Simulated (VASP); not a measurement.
# Re (an interface model) in VASP: notebook

The runs below take Re (an interface model) through relaxation of cell and atoms, single point, with r2SCAN+rVV10.

All numbers are computed with VASP 6.6.1; they aren't measurements. Logs are shortened: lines on timing, memory, paths and dates and some standing lists are left out, and cuts for length are marked.

## (1) The crystal as given

The cell holds a interface, 8 atoms: a = 2.758 Å, b = 2.758 Å, c = 17.789 Å, α = 90.00°, β = 90.00°, γ = 120.00°.

The cell was built by a generator and needn't be a form met in nature.

## (2) Relaxation of cell and atoms, r2SCAN+rVV10

The input, INCAR:

```
PREC = Accurate
ENCUT = 520
EDIFF = 1E-6
ISMEAR = 1
SIGMA = 0.1
LREAL = False
LASPH = True
NELM = 120
ALGO = Normal
ISIF = 3
LWAVE = False
LCHARG = False
METAGGA = R2SCAN
LMIXTAU = True
LUSE_VDW = True
IVDW_NL = 2
BPARAM = 11.95
CPARAM = 0.0093
IBRION = 2
NSW = 90
EDIFFG = -0.01
LATTICE_CONSTRAINTS = .FALSE. .FALSE. .TRUE.
KPAR = 2
```

The input, KPOINTS:

```
regular mesh
0
Gamma
  23 23 6
```

The input, POSCAR:

```
Re
1.0
    2.7583331600      0.0000000000      0.0000000000
   -1.3791665800      2.3887865800      0.0000000000
    0.0000000000      0.0000000000     17.7892501200
Re
8
Direct
    0.0000000000      0.0000000000      0.0000000000
    0.3333330000      0.6666670000      0.1250000000
    0.0000000000      0.0000000000      0.2500000000
    0.3333330000      0.6666670000      0.3750000000
    0.6666670000      0.3333330000      0.5000000000
    0.3333330000      0.6666670000      0.6250000000
    0.6666670000      0.3333330000      0.7500000000
    0.3333330000      0.6666670000      0.8750000000
```

Potentials or basis: VASP PAW PBE potentials, release 64 (Re).

On the command line:

```
cat potpaw_PBE.64/Re/POTCAR > POTCAR
mpirun -np 2 vasp_std > vasp.out
```

OUTCAR:

```text
PREC = Accurate
   ENCUT = 520
   EDIFF = 1E-6
   ISMEAR = 1
   LREAL = False
   LASPH = True
   NELM = 120
   ISIF = 3
   METAGGA = R2SCAN
   IVDW_NL = 2
   BPARAM = 11.95
   IBRION = 2
   NSW = 90
   EDIFFG = -0.01

 ion  position               nearest neighbor table
   1  0.000  0.000  0.000-   2 2.74   8 2.74   2 2.74   8 2.74   2 2.74   8 2.74
   2  0.333  0.667  0.125-   1 2.74   3 2.74   1 2.74   3 2.74   1 2.74   3 2.74
   3  0.000  0.000  0.250-   2 2.74   4 2.74   2 2.74   4 2.74   2 2.74   4 2.74
   4  0.333  0.667  0.375-   5 2.74   3 2.74   5 2.74   3 2.74   3 2.74   5 2.74
   5  0.667  0.333  0.500-   4 2.74   6 2.74   4 2.74   6 2.74   4 2.74   6 2.74
   6  0.333  0.667  0.625-   5 2.74   7 2.74   5 2.74   7 2.74   5 2.74   7 2.74
   7  0.667  0.333  0.750-   6 2.74   8 2.74   6 2.74   8 2.74   6 2.74   8 2.74
   8  0.333  0.667  0.875-   7 2.74   1 2.74   7 2.74   1 2.74   1 2.74   7 2.74

  LATTYP: Found a hexagonal cell.
 ALAT       =     2.7583331600
 C/A-ratio  =     6.4492753732

  Lattice vectors:

 A1 = (   2.7583331600,   0.0000000000,   0.0000000000)
 A2 = (  -1.3791665800,   2.3887865800,   0.0000000000)
 A3 = (   0.0000000000,   0.0000000000,  17.7892501200)

Analysis of symmetry for initial positions (statically):
=====================================================================
 Subroutine PRICEL returns:
 Original cell was already a primitive cell.

 Routine SETGRP: Setting up the symmetry group for a
 hexagonal supercell.

 Subroutine GETGRP returns: Found 24 space group operations
 (whereof  6 operations were pure point group operations)
 out of a pool of 24 trial point group operations.

The static configuration has the point symmetry C_3v.
 The point group associated with its full space group is D_6h.

Analysis of symmetry for dynamics (positions and initial velocities):
=====================================================================
 Subroutine PRICEL returns:
 Original cell was already a primitive cell.

 Routine SETGRP: Setting up the symmetry group for a
 hexagonal supercell.

 Subroutine GETGRP returns: Found 24 space group operations
 (whereof  6 operations were pure point group operations)
 out of a pool of 24 trial point group operations.
[... 120 lines left out ...]
   ISIF   =      3    stress and relaxation
   ISYM   =      2    0-nonsym 1-usesym 2-fastsym
   POTIM  = 0.5000    time-step for ionic-motion
   TEBEG  =    0.0;   TEEND  =   0.0 temperature during run
   PSTRESS=    0.0 pullay stress
   NELECT =      56.0000    total number of electrons
   NUPDOWN=      -1.0000    fix difference up-down
   EMIN   =  10.00;   EMAX   =-10.00  energy-range for DOS
   EFERMI =   0.00;   METHOD = LEGACY
   ISMEAR =     1;   SIGMA  =   0.10  broadening in eV -4-tet -1-fermi 0-gaus
   EFERMI_NEDOS =   21; number of points for ismear=-14 and -15
   IALGO  =     38    algorithm
   IMIX   =      4    mixing-type and parameters
     AMIX     =   0.40;   BMIX     =  1.00
     AMIX_MAG =   1.60;   BMIX_MAG =  1.00
  volume/ion in A,a.u.               =      14.65        98.88
  Fermi-wavevector in a.u.,A,eV,Ry     =   1.279804  2.418480 22.284973  1.637899
  Thomas-Fermi vector in A             =   2.412269
   LORBIT       =      0    0 simple, 1 ext, 2 COOP (PROOUT), +10 PAW based schemes
   METAGGA = R2SCAN    functional components
   LHFCALC =     F    Hartree Fock is set to
   AEXX    =    0.0000 exact exchange contribution
   IVDW_NL    =     2    kernel type
   BPARAM     =11.9500
   IVDW    =     0    specifies the selected vdW correction
   LEPSILON=     F    determine dielectric tensor
   LRPA    =     F    only Hartree local field effects (RPA)
 conjugate gradient relaxation of ions
 non-spin polarized calculation
 Methfessel and Paxton  Order N= 1 SIGMA  =   0.10
  energy-cutoff  :      520.00
  volume of cell :      117.21
 maximum number of plane-waves:      3180
 NGX is ok and might be reduce to    24
   NGX = 11   NGY = 11   NGZ = 67

--------------------------------------- Ionic step        1  -------------------------------------------

 number of electron      55.9999997 magnetization

 Free energy of the ion-electron system (eV)
  ---------------------------------------------------
  ext. energy  EPLUGINS =         0.00000000
  ---------------------------------------------------
  free energy    TOTEN  =      -418.75593396 eV

  energy without entropy =     -418.75558551  energy(sigma->0) =     -418.75581781

------------------------ aborting loop because EDIFF is reached ----------------------------------------

  FORCE on cell =-STRESS in cart. coord.  units (eV):
  Direction    XX          YY          ZZ          XY          YZ          ZX
  --------------------------------------------------------------------------------------
  -------------------------------------------------------------------------------------
  Total       -0.3432877     -0.3432877      0.4435982      0.0000000      0.0000000     -0.0000000
  in kB       -4.6923139     -4.6923139      6.0634340      0.0000000      0.0000000     -0.0000000
  external PRESSURE =      -1.1070646 kB  Pullay stress =       0.0000000 kB
[... 71 lines left out ...]
--------------------------------------- Ionic step        3  -------------------------------------------

 number of electron      55.9999998 magnetization

 Free energy of the ion-electron system (eV)
  ---------------------------------------------------
  ext. energy  EPLUGINS =         0.00000000
  ---------------------------------------------------
  free energy    TOTEN  =      -418.75610497 eV

  energy without entropy =     -418.75579088  energy(sigma->0) =     -418.75600028

 E-fermi :   7.7780     XC(G=0): -15.0252

 val. band max:        7.7778360358   @ k =   0.3913   0.2174   0.3333
 cond. band min:       7.7791882434   @ k =   0.0435  -0.0000   0.3333
 fundamental gap:      0.0013522075
 Fermi energy:         7.7780159891

 k-point     1 :       0.0000    0.0000    0.0000
  band No.  band energies     occupation
      1      -2.6632      2.00000
      2      -1.9460      2.00000
      3      -1.8718      2.00000
      4      -0.2053      2.00000
      5      -0.1673      2.00000
      6       0.7154      2.00000
[... 853 lines left out ...]
     32       7.5291      2.00243
     33       7.5837      2.01912

 [... further k-points ...]

------------------------ aborting loop because EDIFF is reached ----------------------------------------

  FORCE on cell =-STRESS in cart. coord.  units (eV):
  Direction    XX          YY          ZZ          XY          YZ          ZX
  --------------------------------------------------------------------------------------
  -------------------------------------------------------------------------------------
  Total       -0.4590044     -0.4590044      0.0489884      0.0000000      0.0000000      0.0000000
  in kB       -6.2690262     -6.2690261      0.6690773      0.0000000      0.0000000      0.0000000
  external PRESSURE =      -3.9563250 kB  Pullay stress =       0.0000000 kB
[... 23 lines left out ...]
  FREE ENERGIE OF THE ION-ELECTRON SYSTEM (eV)
  ---------------------------------------------------
  free  energy   TOTEN  =      -418.7561049710 eV

  energy  without entropy=     -418.7557908834  energy(sigma->0) =     -418.75600028

 reached required accuracy - stopping structural energy minimisation
```

OSZICAR:

```text
N       E                     dE             d eps       ncg     rms          rms(c)
DAV:   1     0.886499974653E+03    0.88650E+03   -0.17743E+04 21314   0.221E+03
DAV:   2    -0.229724832141E+03   -0.11162E+04   -0.10811E+04 23670   0.193E+03
DAV:   3    -0.390729648154E+03   -0.16100E+03   -0.15535E+03 28219   0.106E+03
[... 119 lines left out ...]
DAV:   6    -0.418756091582E+03   -0.23190E-04   -0.35371E-05 18012   0.865E-02    0.276E-02
DAV:   7    -0.418756098847E+03   -0.72648E-05   -0.11643E-05 13347   0.776E-02    0.193E-02
DAV:   8    -0.418756103420E+03   -0.45725E-05   -0.15516E-05 20116   0.273E-02    0.762E-03
DAV:   9    -0.418756104470E+03   -0.10505E-05   -0.31833E-06 12557   0.306E-02    0.610E-03
DAV:  10    -0.418756104971E+03   -0.50081E-06   -0.23829E-06 10635   0.192E-02
   3 F= -.41875610E+03 E0= -.41875600E+03  d E =-.171012E-03
```

CONTCAR:

```text
Re
   1.00000000000000
     2.7583331599999998    0.0000000000000000    0.0000000000000000
    -1.3791665799999999    2.3887865800000001    0.0000000000000000
     0.0000000000000000    0.0000000000000000   17.8034123442480166
  Re
     8
Direct
     0.0000000000000000    0.0000000000000000    0.9999945785126747
     0.3333330000000032    0.6666669999999968    0.1250000000000000
     0.0000000000000000    0.0000000000000000    0.2500054214873254
     0.3333330000000032    0.6666669999999968    0.3750000000000000
     0.6666669999999968    0.3333330000000032    0.4999945785126746
     0.3333330000000032    0.6666669999999968    0.6250000000000000
     0.6666669999999968    0.3333330000000032    0.7500054214873253
     0.3333330000000032    0.6666669999999968    0.8750000000000000

  0.00000000E+00  0.00000000E+00  0.00000000E+00
  0.00000000E+00  0.00000000E+00  0.00000000E+00
  0.00000000E+00  0.00000000E+00  0.00000000E+00
  0.00000000E+00  0.00000000E+00  0.00000000E+00
  0.00000000E+00  0.00000000E+00  0.00000000E+00
  0.00000000E+00  0.00000000E+00  0.00000000E+00
  0.00000000E+00  0.00000000E+00  0.00000000E+00
  0.00000000E+00  0.00000000E+00  0.00000000E+00
```

Run time: 1.9 h. Hardware: 2 MPI ranks of Intel Xeon 6975P-C (Granite Rapids), shared host; peak memory 1.1 GiB.

What came out:

```
Free energy                            : -418.7561 eV
Relaxed volume                         : 14.66 Å³/atom
Relaxed cell                           : a = 2.758 Å, b = 2.758 Å, c = 17.803 Å, α = 90.00°, β = 90.00°, γ = 120.00°
Space group after relaxing (to 0.05 Å) : P6_3/mmc (No. 194)
Energy gained by relaxing              : 0.0 meV/atom
Ionic steps                            : 3
Pressure after relaxing                : -0.4 GPa
```

Forces in eV/Å, atoms in the order of the input:
```
Re   0.000  0.000 -0.003
Re   0.000  0.000  0.000
Re   0.000  0.000  0.003
Re   0.000  0.000  0.000
Re   0.000  0.000 -0.003
Re   0.000  0.000  0.000
Re   0.000  0.000  0.003
Re   0.000  0.000  0.000
```

Stress tensor (GPa, compression positive):
```
-0.63  0.00  0.00
 0.00 -0.63  0.00
 0.00  0.00  0.07
```

The path:
| step | energy change (eV) | largest force (eV/Å) | pressure (GPa) | volume (Å³) |
| --- | --- | --- | --- | --- |
| 1 | 0.0000 | 0.0067 | -0.11 | 117.21 |
| 2 | 0.0008 | 0.0020 | -1.20 | 117.53 |
| 3 | -0.0002 | 0.0026 | -0.40 | 117.31 |

Final structure:
```cif
data_structure
_symmetry_space_group_name_H-M 'P 1'
_symmetry_Int_Tables_number 1
_cell_length_a 2.7583
_cell_length_b 2.7583
_cell_length_c 17.8034
_cell_angle_alpha 90.000
_cell_angle_beta 90.000
_cell_angle_gamma 120.000
_cell_volume 117.31
loop_
_atom_site_label
_atom_site_type_symbol
_atom_site_fract_x
_atom_site_fract_y
_atom_site_fract_z
_atom_site_occupancy
Re1 Re 0.00000 0.00000 0.99999 1
Re2 Re 0.33333 0.66667 0.12500 1
Re3 Re 0.00000 0.00000 0.25001 1
Re4 Re 0.33333 0.66667 0.37500 1
Re5 Re 0.66667 0.33333 0.49999 1
Re6 Re 0.33333 0.66667 0.62500 1
Re7 Re 0.66667 0.33333 0.75001 1
Re8 Re 0.33333 0.66667 0.87500 1
```

Caveat: the bands computed are all filled at some k points, so no gap is given; the PAW data sets were made with another functional, which shifts forces and pressure a little.

## (3) Single point, r2SCAN+rVV10

The input, INCAR:

```
PREC = Accurate
ENCUT = 520
EDIFF = 1E-6
ISMEAR = 1
SIGMA = 0.1
LREAL = False
LASPH = True
NELM = 60
ALGO = Normal
ISIF = 2
LWAVE = False
LCHARG = True
METAGGA = R2SCAN
LMIXTAU = True
LUSE_VDW = True
IVDW_NL = 2
BPARAM = 11.95
CPARAM = 0.0093
LVHAR = True
NBANDS = 38
KPAR = 2
```

The input, KPOINTS:

```
Automatic mesh
0
Gamma
  23 23 6
```

The input, POSCAR:

```
Re                                      
1.0
    2.7583331600      0.0000000000      0.0000000000
   -1.3791665800      2.3887865800      0.0000000000
    0.0000000000      0.0000000000     17.8034123442
  Re            
     8
Direct
     0.0000000000000000    0.0000000000000000    0.9999945785126747
     0.3333330000000032    0.6666669999999968    0.1250000000000000
     0.0000000000000000    0.0000000000000000    0.2500054214873254
     0.3333330000000032    0.6666669999999968    0.3750000000000000
     0.6666669999999968    0.3333330000000032    0.4999945785126746
     0.3333330000000032    0.6666669999999968    0.6250000000000000
     0.6666669999999968    0.3333330000000032    0.7500054214873253
     0.3333330000000032    0.6666669999999968    0.8750000000000000
```

Potentials or basis: VASP PAW PBE potentials, release 64 (Re).

On the command line:

```
cat potpaw_PBE.64/Re/POTCAR > POTCAR
mpirun -np 2 vasp_std > vasp.out
```

Wall time 38 min (2 MPI ranks of Intel Xeon 6975P-C (Granite Rapids), shared host); peak memory 1.1 GiB.

The run converged. Its results:

```yaml
Free_energy: -418.7561 eV
Pressure: -0.4 GPa
Largest_force: 0.004 eV/Å
Band_gap_on_the_k_mesh: none (metal or under the smearing width)
```

Forces in eV/Å, atoms in the order of the input:
```
Re   0.000  0.000 -0.004
Re   0.000  0.000  0.000
Re   0.000  0.000  0.004
Re   0.000  0.000  0.000
Re   0.000  0.000 -0.004
Re   0.000  0.000  0.000
Re   0.000  0.000  0.004
Re   0.000  0.000  0.000
```

Stress tensor (GPa, compression positive):
```
-0.61  0.00  0.00
 0.00 -0.61  0.00
 0.00  0.00  0.08
```

Levels at points of the mesh, in eV from the Fermi level:
```
           k point  band 25  band 26  band 27  band 28  band 29  band 30  band 31  band 32
(0.00, 0.00, 0.00)    -1.55    -1.20    -1.16    -1.07    -1.07    -1.00    -1.00     0.49
(0.00, 0.00, 0.50)    -1.48    -1.48    -1.07    -1.07    -1.07    -1.07    -0.04    -0.04
```

Caveat: the PAW data sets were made with another functional, which shifts forces and pressure a little. The run has no spin-orbit coupling, so splittings on Re are missing.
